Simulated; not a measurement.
**ThB6 (CaB6 type): other levels of theory at one geometry**

The task here is to estimate one member of a computed series from the others.

Method: DFT at several levels, plane waves, PAW.

1 further run of the same task is left out (it didn't finish).

## Starting point

The structure is cubic, space group Pm-3m (No. 221). Conventional cell: a = 4.109 Å, b = 4.109 Å, c = 4.109 Å, α = 90.00°, β = 90.00°, γ = 90.00°. Th (site symmetry m-3m) has 24 B at 3.02 Å as nearest neighbours. B (site symmetry 4mm) has 5 B at 1.62 to 1.76 Å as nearest neighbours.

Structure file:

```cif
data_structure
_symmetry_space_group_name_H-M 'P 1'
_symmetry_Int_Tables_number 1
_cell_length_a 4.1092
_cell_length_b 4.1092
_cell_length_c 4.1092
_cell_angle_alpha 90.000
_cell_angle_beta 90.000
_cell_angle_gamma 90.000
_cell_volume 69.39
loop_
_atom_site_label
_atom_site_type_symbol
_atom_site_fract_x
_atom_site_fract_y
_atom_site_fract_z
_atom_site_occupancy
Th1 Th 0.00000 0.00000 0.00000 1
B1 B 0.19745 0.50000 0.50000 1
B2 B 0.80255 0.50000 0.50000 1
B3 B 0.50000 0.50000 0.19745 1
B4 B 0.50000 0.50000 0.80255 1
B5 B 0.50000 0.19745 0.50000 1
B6 B 0.50000 0.80255 0.50000 1
```

This cell comes from an earlier session at PBE: 9.912 Å³/atom at 0.00 GPa, on a 8×8×8 mesh, metallic.

Levels to run: PBE+SOC; r²SCAN; PBEsol; LDA. Hardware: 4 threads of Arm Neoverse V1, shared host.

Set-up of the first run:

Contents of input.yaml:

```yaml
crystal:
  lattice:
    - [4.109202748, 0.0, 0.0]
    - [0.0, 4.109202748, 0.0]
    - [0.0, 0.0, 4.109202748]
  atoms:
    - { symbol: Th, position: [0.0, 0.0, 0.0] }
    - { symbol: B, position: [0.1974482846, 0.5, 0.5] }
    - { symbol: B, position: [0.8025517154, 0.5, 0.5] }
    - { symbol: B, position: [0.5, 0.5, 0.1974482846] }
    - { symbol: B, position: [0.5, 0.5, 0.8025517154] }
    - { symbol: B, position: [0.5, 0.1974482846, 0.5] }
    - { symbol: B, position: [0.5, 0.8025517154, 0.5] }
basis:
  ecutwfc: 420
  ecutrho_ratio: 4
kpoints:
  mp_grid: { grid: [8, 8, 8] }
hamiltonian:
  xc: pbe
scf:
  occupations: { method: gaussian, width: 0.05 }
output:
  forces: true
  stress: true
  eigenvalues: true
  populations: true
  hubbard: { sites: [{ species: Th, l: f }] }
  dos: { projected: true, de: 0.02 }
  write_density: true
  write_potential: true
  elf: true
  volumetric_format: npy
magnetization:
  noncollinear: true
  spin_orbit: true
```

The run is started by

```console
dft run input.yaml --threads 4 --pin off --max-ram 8192MiB --backend cpu --events-out ev --progress --plain --runs-dir out
```

Among the steps run: PBE+SOC; r²SCAN; PBEsol; LDA.

One of the session's tables, all rows but one given; the rest of the session is left out.

| level | pressure (GPa) |
| --- | --- |
| PBE | 0.0 |
| LDA | ? |
| PBEsol | -3.5 |
| PBE+SOC | 0.0 |
| r²SCAN | -0.2 |

Estimate the missing values for LDA.

**Answer.** pressure (GPa): -7.8. In the column «pressure (GPa)» it is the lowest.

The pressure runs from -7.8 GPa (LDA) to 0.0 GPa (PBE); a negative pressure means that level wants a smaller cell, a positive one a larger cell. Total energies of different levels have different zeros and can't be compared.

Wall-clock times with 7 atoms in the input: LDA single point, 1.5 s; PBEsol single point, 1.6 s; r2SCAN single point, 3.3 s; PBE single point with spin-orbit coupling, 14 s; PBE single point, 16 s. They ran on 4 threads of Arm Neoverse V1. Each time covers all that its run computed. The machines were shared, so the times are rough. The program was a development build.
